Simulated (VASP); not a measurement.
# CuNi (P4/mmm) in VASP: single point with PBE

Aim: the single point of CuNi with PBE.

Program: VASP 6.6.1. These are calculated values, not measurements. Logs are shortened: lines on timing, memory, paths and dates and some standing lists are left out, and cuts for length are marked.

## Step 1: The structure

Symmetry: P4/mmm, No. 123, tetragonal system. The conventional cell has a = 2.508 Å, b = 2.508 Å, c = 3.604 Å, α = 90.00°, β = 90.00°, γ = 90.00°. Ni (site symmetry 4/mmm) has 4 Ni at 2.51 Å and 8 Cu at 2.53 Å as nearest neighbours. Cu (site symmetry 4/mmm) is surrounded by 4 Cu at 2.51 Å and 8 Ni at 2.53 Å.

The cell was built by a generator and needn't be a form met in nature.

## Step 2: Single point, PBE, collinear spin, typed start

File INCAR:

```
SYSTEM = CuNi
ALGO     = Normal         ! electronic algorithm
EDIFF    = 1E-6           ! SCF threshold, eV
ENCUT    = 520            ! plane-wave cutoff, eV
GGA      = PE             ! functional
ISIF     = 2              ! what is computed and relaxed
ISMEAR   = 0              ! smearing method
ISPIN    = 2              ! spin polarisation
LASPH    = .True.         ! aspherical terms in the spheres
LCHARG   = .False.        ! write CHGCAR
LMAXMIX  = 4              ! l up to which the mixer works
LORBIT   = 11             ! projections on sites
LREAL    = .False.        ! projectors in reciprocal space
LWAVE    = .False.        ! write WAVECAR
MAGMOM   = 0.34 0         ! initial moments
NBANDS   = 22             ! bands
NELM     = 150            ! most SCF steps
PREC     = Accurate       ! precision mode
SIGMA    = 0.1            ! smearing width, eV
```

File KPOINTS:

```
k-points
0
Gamma
  16 16 12
  0 0 0
```

File POSCAR:

```
CuNi
1.0
    2.5082169582      0.0000000000      0.0000000000
    0.0000000000      2.5082169582      0.0000000000
    0.0000000000      0.0000000000      3.6036421011
Ni Cu
1 1
Direct
    0.0000000000      0.0000000000      0.0000000000
    0.5000000000      0.5000000000      0.5000000000
```

Potentials or basis: VASP PAW PBE potentials, release 64 (Ni, Cu).

The run is started by

```console
> cat potpaw_PBE.64/Ni/POTCAR potpaw_PBE.64/Cu/POTCAR > POTCAR
> mpirun -np 1 vasp_std > vasp.out
```

OUTCAR:

```text
SYSTEM = CuNi
   EDIFF = 1E-6
   ENCUT = 520
   GGA = PE
   ISIF = 2
   ISMEAR = 0
   ISPIN = 2
   LASPH = .True.
   LORBIT = 11
   LREAL = .False.
   NELM = 150
   PREC = Accurate

 ion  position               nearest neighbor table
   1  0.000  0.000  0.000-   2 2.53   2 2.53   2 2.53   2 2.53   2 2.53   2 2.53   2 2.53   2 2.53

   2  0.500  0.500  0.500-   1 2.53   1 2.53   1 2.53   1 2.53   1 2.53   1 2.53   1 2.53   1 2.53

  LATTYP: Found a simple tetragonal cell.
 ALAT       =     2.5082169582
 C/A-ratio  =     1.4367346052

  Lattice vectors:

 A1 = (   2.5082169582,   0.0000000000,   0.0000000000)
 A2 = (   0.0000000000,   2.5082169582,   0.0000000000)
 A3 = (   0.0000000000,   0.0000000000,   3.6036421011)

Analysis of symmetry for initial positions (statically):
=====================================================================
 Subroutine PRICEL returns:
 Original cell was already a primitive cell.

 Routine SETGRP: Setting up the symmetry group for a
 simple tetragonal supercell.

 Subroutine GETGRP returns: Found 16 space group operations
 (whereof 16 operations were pure point group operations)
 out of a pool of 16 trial point group operations.

The static configuration has the point symmetry D_4h.

Analysis of symmetry for dynamics (positions and initial velocities):
=====================================================================
 Subroutine PRICEL returns:
 Original cell was already a primitive cell.

 Routine SETGRP: Setting up the symmetry group for a
 simple tetragonal supercell.

 Subroutine GETGRP returns: Found 16 space group operations
 (whereof 16 operations were pure point group operations)
 out of a pool of 16 trial point group operations.

The dynamic configuration has the point symmetry D_4h.

Analysis of structural, dynamic, and magnetic symmetry:
=====================================================================
 Subroutine PRICEL returns:
 Original cell was already a primitive cell.

 Routine SETGRP: Setting up the symmetry group for a
 simple tetragonal supercell.

 Subroutine GETGRP returns: Found 16 space group operations
 (whereof 16 operations were pure point group operations)
 out of a pool of 16 trial point group operations.

The overall configuration has the point symmetry D_4h.

 Subroutine INISYM returns: Found 16 space group operations
 (whereof 16 operations are pure point group operations),
 and found     1 'primitive' translations

----------------------------------------------------------------------------------------

                                     Primitive cell

  volume of cell :      22.6711

  direct lattice vectors                    reciprocal lattice vectors
     2.508216958  0.000000000  0.000000000     0.398689594  0.000000000  0.000000000
     0.000000000  2.508216958  0.000000000     0.000000000  0.398689594  0.000000000
     0.000000000  0.000000000  3.603642101     0.000000000  0.000000000  0.277497035

  length of vectors
     2.508216958  2.508216958  3.603642101     0.398689594  0.398689594  0.277497035

  position of ions in fractional coordinates (direct lattice)
     0.000000000  0.000000000  0.000000000
     0.500000000  0.500000000  0.500000000

  ion indices of the primitive-cell ions
   primitive index   ion index
                 1           1
                 2           2

----------------------------------------------------------------------------------------

 KPOINTS: k-points

Automatic generation of k-mesh.
 Grid dimensions read from file:
 generate k-points for:   16   16   12

 Generating k-lattice:

  Cartesian coordinates                     Fractional coordinates (reciprocal lattice)
     0.024918100  0.000000000  0.000000000     0.062500000  0.000000000  0.000000000
     0.000000000  0.024918100  0.000000000     0.000000000  0.062500000  0.000000000
     0.000000000  0.000000000  0.023124753     0.000000000  0.000000000  0.083333333

  Length of vectors
     0.024918100  0.024918100  0.023124753

  Shift w.r.t. Gamma in fractional coordinates (k-lattice)
     0.000000000  0.000000000  0.000000000

 Subroutine IBZKPT returns following result:
 ===========================================

 Found    315 irreducible k-points:

 Following reciprocal coordinates:
            Coordinates               Weight
  0.000000  0.000000  0.000000      1.000000
  0.062500  0.000000  0.000000      4.000000
  0.125000  0.000000  0.000000      4.000000
  0.187500  0.000000  0.000000      4.000000
  0.250000  0.000000  0.000000      4.000000
  0.312500  0.000000  0.000000      4.000000
[... 16 lines left out ...]
  0.437500  0.125000  0.000000      8.000000
  0.500000  0.125000  0.000000      4.000000
 [... further k-points ...]
   k-points           NKPTS =    315   k-points in BZ     NKDIM =    315   number of bands    NBANDS=     22
   number of dos      NEDOS =    301   number of ions     NIONS =      2
   total plane-waves  NPLWV =  11200
   dimension x,y,z NGX =    20 NGY =   20 NGZ =   28
   dimension x,y,z NGXF=    40 NGYF=   40 NGZF=   56
   ions per type =               1   1
   NGX,Y,Z   is equivalent  to a cutoff of  13.26, 13.26, 12.92 a.u.
   NGXF,Y,Z  is equivalent  to a cutoff of  26.51, 26.51, 25.83 a.u.
 SYSTEM =  CuNi
   PREC   = accura    normal or accurate (medium, high low for compatibility)
   ISTART =      0    job   : 0-new  1-cont  2-samecut
   ICHARG =      2    charge: 1-file 2-atom 10-const
   ISPIN  =      2    spin polarized calculation?
   LNONCOLLINEAR =      F non collinear calculations
   LSORBIT =      F    spin-orbit coupling
   LASPH  =      T    aspherical Exc in radial PAW
   ENCUT  =  520.0 eV  38.22 Ry    6.18 a.u.   4.66  4.66  6.70*2*pi/ulx,y,z
   NELM   =    150;   NELMIN=  2; NELMDL= -5     # of ELM steps
   EDIFF  = 0.1E-05   stopping-criterion for ELM
   LREAL  =      F    real-space projection
   EDIFFG = 0.1E-04   stopping-criterion for IOM
   NSW    =      0    number of steps for IOM
   IBRION =     -1    ionic relax: 0-MD 1-quasi-New 2-CG
   NFREE  =      0    steps in history (QN), initial steepest desc. (CG)
   ISIF   =      2    stress and relaxation
   ISYM   =      2    0-nonsym 1-usesym 2-fastsym
   POTIM  = 0.5000    time-step for ionic-motion
   TEBEG  =    0.0;   TEEND  =   0.0 temperature during run
   PSTRESS=    0.0 pullay stress
   NELECT =      21.0000    total number of electrons
   NUPDOWN=      -1.0000    fix difference up-down
   EMIN   =  10.00;   EMAX   =-10.00  energy-range for DOS
   EFERMI =   0.00;   METHOD = LEGACY
   ISMEAR =     0;   SIGMA  =   0.10  broadening in eV -4-tet -1-fermi 0-gaus
   EFERMI_NEDOS =   21; number of points for ismear=-14 and -15
   IALGO  =     38    algorithm
   IMIX   =      4    mixing-type and parameters
     AMIX     =   0.40;   BMIX     =  1.00
     AMIX_MAG =   1.60;   BMIX_MAG =  1.00
  volume/ion in A,a.u.               =      11.34        76.50
  Fermi-wavevector in a.u.,A,eV,Ry     =   1.595845  3.015709 34.650236  2.546721
  Thomas-Fermi vector in A             =   2.693700
   LORBIT       =     11    0 simple, 1 ext, 2 COOP (PROOUT), +10 PAW based schemes
   GGA     = PE    functional components
   LHFCALC =     F    Hartree Fock is set to
   AEXX    =    0.0000 exact exchange contribution
   IVDW    =     0    specifies the selected vdW correction
   LEPSILON=     F    determine dielectric tensor
   LRPA    =     F    only Hartree local field effects (RPA)
 spin polarized calculation
 Gauss-broadening in eV      SIGMA  =   0.10
  energy-cutoff  :      520.00
  volume of cell :       22.67
 maximum number of plane-waves:       627
 NGX is ok and might be reduce to    20
   NGX =  9   NGY =  9   NGZ = 13

 number of electron      20.9999993 magnetization       0.0046957

 Free energy of the ion-electron system (eV)
  ---------------------------------------------------
  ext. energy  EPLUGINS =         0.00000000
  ---------------------------------------------------
  free energy    TOTEN  =        -9.10763421 eV

  energy without entropy =       -9.09612967  energy(sigma->0) =       -9.10188194

 E-fermi :   8.1412     XC(G=0): -12.9814

 val. band max:        8.1399854614   @ k =   0.4375   0.0625   0.0833
 cond. band min:       8.1414798687   @ k =   0.5000   0.3125   0.5000
 fundamental gap:      0.0014944073
 Fermi energy:         8.1412441780

 spin component 1

 k-point     1 :       0.0000    0.0000    0.0000
  band No.  band energies     occupation
      1      -0.7621      1.00000
      2       3.7254      1.00000
      3       4.1406      1.00000
      4       5.7252      1.00000
      5       5.7252      1.00000
      6       6.0721      1.00000
[... 14 lines left out ...]
     21      34.9076      0.00000
     22      37.5529      0.00000
[... 552 lines left out ...]
  band No.  band energies     occupation
      1       4.0222      1.00000
      2       4.2598      1.00000
      3       4.6962      1.00000
      4       5.0122      1.00000
      5       5.3394      1.00000
      6       5.7544      1.00000
[... 14 lines left out ...]
     21      35.7719      0.00000
     22      35.8764      0.00000

 [... further k-points ...]

 spin component 2

 k-point     1 :       0.0000    0.0000    0.0000
  band No.  band energies     occupation
      1      -0.7621      1.00000
      2       3.7264      1.00000
      3       4.1418      1.00000
      4       5.7263      1.00000
      5       5.7263      1.00000
      6       6.0768      1.00000
[... 14 lines left out ...]
     21      34.9078      0.00000
     22      37.5531      0.00000
[... 552 lines left out ...]
  band No.  band energies     occupation
      1       4.0224      1.00000
      2       4.2609      1.00000
      3       4.6969      1.00000
      4       5.0127      1.00000
      5       5.3411      1.00000
      6       5.7568      1.00000
[... 14 lines left out ...]
     21      35.7723      0.00000
     22      35.8768      0.00000

 [... further k-points ...]

------------------------ aborting loop because EDIFF is reached ----------------------------------------

  FORCE on cell =-STRESS in cart. coord.  units (eV):
  Direction    XX          YY          ZZ          XY          YZ          ZX
  --------------------------------------------------------------------------------------
  -------------------------------------------------------------------------------------
  Total        0.0487463      0.0487463      0.0515653      0.0000000     -0.0000000      0.0000000
  in kB        3.4449302      3.4449302      3.6441471      0.0000000     -0.0000000      0.0000000
  external PRESSURE =       3.5113358 kB  Pullay stress =       0.0000000 kB

 VOLUME and BASIS-vectors are now :
 -----------------------------------------------------------------------------
  energy-cutoff  :      520.00
  volume of cell :       22.67
      direct lattice vectors                 reciprocal lattice vectors
     2.508216958  0.000000000  0.000000000     0.398689594  0.000000000  0.000000000
     0.000000000  2.508216958  0.000000000     0.000000000  0.398689594  0.000000000
     0.000000000  0.000000000  3.603642101     0.000000000  0.000000000  0.277497035

 POSITION                                       TOTAL-FORCE (eV/Angst)
 -----------------------------------------------------------------------------------
      0.00000      0.00000      0.00000         0.000000      0.000000      0.000000
      1.25411      1.25411      1.80182         0.000000      0.000000      0.000000
 -----------------------------------------------------------------------------------
    total drift:                               -0.000000      0.000000      0.000000

  FREE ENERGIE OF THE ION-ELECTRON SYSTEM (eV)
  ---------------------------------------------------
  free  energy   TOTEN  =        -9.1076342138 eV

  energy  without entropy=       -9.0961296692  energy(sigma->0) =       -9.10188194

 total charge

# of ion       s       p       d       tot
------------------------------------------
    1        0.463   0.431   8.377   9.271
    2        0.464   0.420   9.151  10.034
--------------------------------------------------
tot          0.927   0.850  17.527  19.304

 magnetization (x)

# of ion       s       p       d       tot
------------------------------------------
    1        0.000  -0.000   0.004   0.004
    2       -0.000  -0.000   0.000   0.000
--------------------------------------------------
tot         -0.000  -0.000   0.005   0.005
```

It took 3 min on 1 thread of Intel Xeon 6975P-C (Granite Rapids), shared host; peak memory 0.34 GiB.

Results:

```yaml
Free_energy: -9.1076 eV
Pressure: 0.4 GPa
Band_gap_on_the_k_mesh: none (metal or under the smearing width)
Net_moment: 0.00 μB per cell
Valence_electrons_inside_the_program's_atomic_spheres: Ni 9.27; Cu 10.03
```

Levels at points of the mesh, in eV from the Fermi level:
Spin up:
| k point | band 7 | band 8 | band 9 | band 10 | band 11 | band 12 | band 13 | band 14 | band 15 | band 16 |
| --- | --- | --- | --- | --- | --- | --- | --- | --- | --- | --- |
| (0.00, 0.00, 0.00) | -1.74 | -1.16 | -0.09 | -0.09 | -0.06 | 2.03 | 8.29 | 14.49 | 14.49 | 19.17 |
| (0.50, 0.00, 0.00) | -1.97 | -1.94 | -0.91 | -0.41 | 0.20 | 1.54 | 10.76 | 10.89 | 11.71 | 12.36 |
| (0.50, 0.50, 0.00) | -0.29 | -0.29 | -0.09 | 0.42 | 2.36 | 2.36 | 8.57 | 8.80 | 13.76 | 14.12 |
| (0.00, 0.00, 0.50) | -2.13 | -1.69 | -1.14 | -0.62 | -0.62 | -0.12 | 18.39 | 18.39 | 18.91 | 18.91 |
| (0.50, 0.00, 0.50) | -0.99 | -0.51 | -0.46 | -0.24 | -0.13 | -0.01 | 5.00 | 5.36 | 21.81 | 21.86 |
| (0.50, 0.50, 0.50) | -2.02 | -1.22 | -0.49 | 0.42 | 7.27 | 7.27 | 7.40 | 7.40 | 9.30 | 9.71 |
Spin down:
```csv
k point,band 8,band 9,band 10,band 11,band 12,band 13,band 14,band 15
"(0.00, 0.00, 0.00)",-1.15,-0.09,-0.09,-0.06,2.03,8.29,14.49,14.49
"(0.50, 0.00, 0.00)",-1.94,-0.90,-0.40,0.20,1.54,10.76,10.89,11.71
"(0.50, 0.50, 0.00)",-0.29,-0.09,0.43,2.36,2.36,8.57,8.80,13.76
"(0.00, 0.00, 0.50)",-1.69,-1.14,-0.62,-0.62,-0.12,18.39,18.39,18.91
"(0.50, 0.00, 0.50)",-0.51,-0.45,-0.24,-0.13,-0.01,5.00,5.37,21.81
"(0.50, 0.50, 0.50)",-1.22,-0.49,0.43,7.27,7.27,7.40,7.40,9.30
```
